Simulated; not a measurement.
The cell is an ordered 8-atom cell of AlB3As4 on the zincblende lattice (Amm2); cell and atoms were relaxed with r2SCAN. Space group Amm2 (No. 38), orthorhombic; conventional cell a = 3.531 Å, b = 7.147 Å, c = 10.167 Å, 16.04 Å³ an atom. B has 4 As at 2.13–2.18 Å; B has 4 As at 2.06–2.23 Å; Al has 4 As at 2.30–2.33 Å; As has 4 B at 2.18–2.23 Å; As has 3 B at 2.13 Å and 1 Al at 2.33 Å; As has 2 B at 2.06 Å and 2 Al at 2.30 Å.

```xyz
8
Lattice="3.5310 0.0000 0.0000 0.0000 3.5736 5.0833 0.0000 -3.5736 5.0833" Properties=species:S:1:pos:R:3 pbc="T T T"
B     0.0000    0.0000   -0.0297
B     1.7655   -1.8193    2.5494
B     1.7655    1.8193    2.5494
Al    0.0000    0.0000    5.0740
As    1.7655    0.0000    1.2572
As    0.0000   -1.9081    3.7313
As    0.0000    1.9081    3.7313
As    1.7655    0.0000    6.5537
```

4 runs of the program on this cell differ in the functional (and in the settings that go with it). Levels are in eV from each run's valence top; v1 is the last filled band, c1 the first empty one.

Run A, mean stress -0.7 GPa (compression positive):

| point | v5 | v3 | v1 | c1 | c2 | c3 |
| --- | --- | --- | --- | --- | --- | --- |
| Γ | -2.19 | -0.40 | 0.00 | 1.35 | 1.61 | 1.98 |
| Y | -3.56 | -2.76 | -0.99 | 1.77 | 1.93 | 3.26 |
| C₀ | -3.19 | -2.55 | -0.75 | 2.35 | 2.64 | 2.82 |
| Z | -5.34 | -4.83 | -1.80 | 3.09 | 3.83 | 5.15 |
| A₀ | -4.32 | -2.69 | -2.23 | 1.43 | 1.87 | 2.25 |
| T | -4.31 | -2.16 | -1.67 | 1.17 | 1.47 | 1.64 |

Run B, mean stress +1.9 GPa (compression positive):

| point | v5 | v3 | v1 | c1 | c2 | c3 |
| --- | --- | --- | --- | --- | --- | --- |
| Γ | -2.08 | -0.41 | 0.00 | 0.66 | 0.93 | 1.17 |
| Y | -3.33 | -2.59 | -0.90 | 1.04 | 1.23 | 2.37 |
| C₀ | -3.01 | -2.42 | -0.69 | 1.58 | 1.89 | 2.00 |
| Z | -4.96 | -4.49 | -1.69 | 2.21 | 3.01 | 4.22 |
| A₀ | -4.01 | -2.51 | -2.07 | 0.76 | 1.17 | 1.53 |
| T | -3.99 | -2.04 | -1.56 | 0.48 | 0.80 | 0.95 |

Run C, mean stress 0.0 GPa (compression positive):

| point | v5 | v3 | v1 | c1 | c2 | c3 |
| --- | --- | --- | --- | --- | --- | --- |
| Γ | -2.14 | -0.41 | 0.00 | 0.94 | 1.16 | 1.44 |
| Y | -3.45 | -2.68 | -0.95 | 1.29 | 1.48 | 2.69 |
| C₀ | -3.09 | -2.49 | -0.73 | 1.86 | 2.16 | 2.31 |
| Z | -5.13 | -4.64 | -1.76 | 2.52 | 3.37 | 4.66 |
| A₀ | -4.17 | -2.59 | -2.16 | 1.02 | 1.42 | 1.84 |
| T | -4.16 | -2.11 | -1.63 | 0.75 | 1.03 | 1.21 |

Run D, mean stress -0.8 GPa (compression positive):

| point | v5 | v3 | v1 | c1 | c2 | c3 |
| --- | --- | --- | --- | --- | --- | --- |
| Γ | -2.20 | -0.38 | 0.00 | 2.03 | 2.31 | 2.66 |
| Y | -3.59 | -2.79 | -1.02 | 2.45 | 2.61 | 3.97 |
| C₀ | -3.23 | -2.58 | -0.77 | 3.05 | 3.33 | 3.52 |
| Z | -5.40 | -4.90 | -1.82 | 3.79 | 4.53 | 5.87 |
| A₀ | -4.35 | -2.72 | -2.24 | 2.11 | 2.55 | 2.94 |
| T | -4.35 | -2.17 | -1.68 | 1.85 | 2.16 | 2.31 |

Problem. Match the runs to PBE, r2SCAN, HSE06, PBE0.

Solution. A is HSE06, B is PBE, C is r2SCAN, D is PBE0. In order of the gap: PBE 0.48, r2SCAN 0.75, HSE06 1.17, PBE0 1.85 eV. The stress vanishes for r2SCAN, which relaxed the cell.

The cell comes from a prototype generator: it can be a known phase or a hypothetical one. Spin polarisation is off.

The runs are scalar-relativistic, without spin-orbit coupling.

The program warns that its thresholds are loose for a hybrid's stress.

The meshes of the hybrids are coarse, so their gaps aren't converged to the digits shown.

Wall-clock times with 8 atoms in the input: PBE band structure, 7.5 s; r2SCAN single point, 8.9 s; PBE relaxation, 20 s; r2SCAN relaxation, 21 s; HSE06 single point, 1.8 min; PBE0 single point, 1.9 min. They ran on 4 threads of Intel Xeon Platinum 8375C (Ice Lake). Launch command: `dft run input.yaml --threads 4 --pin off --max-ram 6451MiB --backend cpu --events-out ev --progress --plain --runs-dir out`. The times give a sense of scale, and aren't a controlled comparison. The hosts were shared with other jobs. The program was a development build.
